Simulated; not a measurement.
Here is an unrelaxed guess for CsI₄.

Space group I-43m (No. 217). a = 8.382 Å, b = 8.382 Å, c = 8.382 Å, α = 90.00°, β = 90.00°, γ = 90.00°
| atom | site | symmetry | x | y | z |
| --- | --- | --- | --- | --- | --- |
| Cs | 2a | -43m | 0.0000 | 0.0000 | 0.0000 |
| I | 8c | .3m | 0.1748 | 0.1748 | 0.1748 |

Level of theory: DFT PBE, scalar-relativistic, plane waves, PAW. Plane waves to 420 eV, a k mesh through Γ of 4×4×4 on the computed 5-atom cell and Gaussian smearing (0.10 eV); no spin polarisation.

The zero of energy is the elements' standard structures at the same level; no fitted shifts are applied.

Task: What does a single point on this coarse mesh give?

Result: The pressure is 12.1 GPa (it wants to expand), the largest force is 6.74 eV/Å, and the energy is +1.73 eV/atom against the elements. The shortest distance is 2.54 Å.

Task: How much does it gain on relaxing, and where does it end?

Result: Relaxing gains about 1.8 eV/atom (the start's value is from the coarse mesh, so the gain is rough) in 12 ionic steps and ends at −0.11 eV/atom on the finer mesh. The symmetry goes from I-43m (No. 217) to Im-3m (No. 229). The volume per atom grows by 1.5 %, from 58.9 to 59.8 Å³. The shortest distance goes from 2.54 Å (Cs–I) to 3.65 Å (Cs–I). Conventional cell: a = 8.425 Å. Cs is surrounded by 8 I at 3.65 Å; I has 2 Cs at 3.65 Å and 6 I at 4.21 Å.

The last run used a 6×6×6 mesh for its 5-atom cell and Gaussian smearing of 0.10 eV. Spin–orbit coupling, which can matter for I, is left out. An odd number of electrons in the primitive cell allows no gap without spin; a larger cell or a magnetic state could open one. The cell is a metal run without spin; a magnetic state may lie lower. The reference form of I is held partly by dispersion forces, which this level lacks. The relaxation can't lower the symmetry of the start. A structure relaxed within its symmetry needn't be a true minimum.

Wall times with 5 atoms in the input, where recorded: PBE single point, 10 s; PBE cell relaxation (2 runs), 72 to 93 s each. They ran on one thread of Arm Neoverse V1. Launch command: `dft run input.yaml --threads 1 --pin off --max-ram 2048MiB --backend cpu --events-out ev --progress --plain --runs-dir out`. Each time covers all that its run computed. The hosts were shared, and the program was a development build.
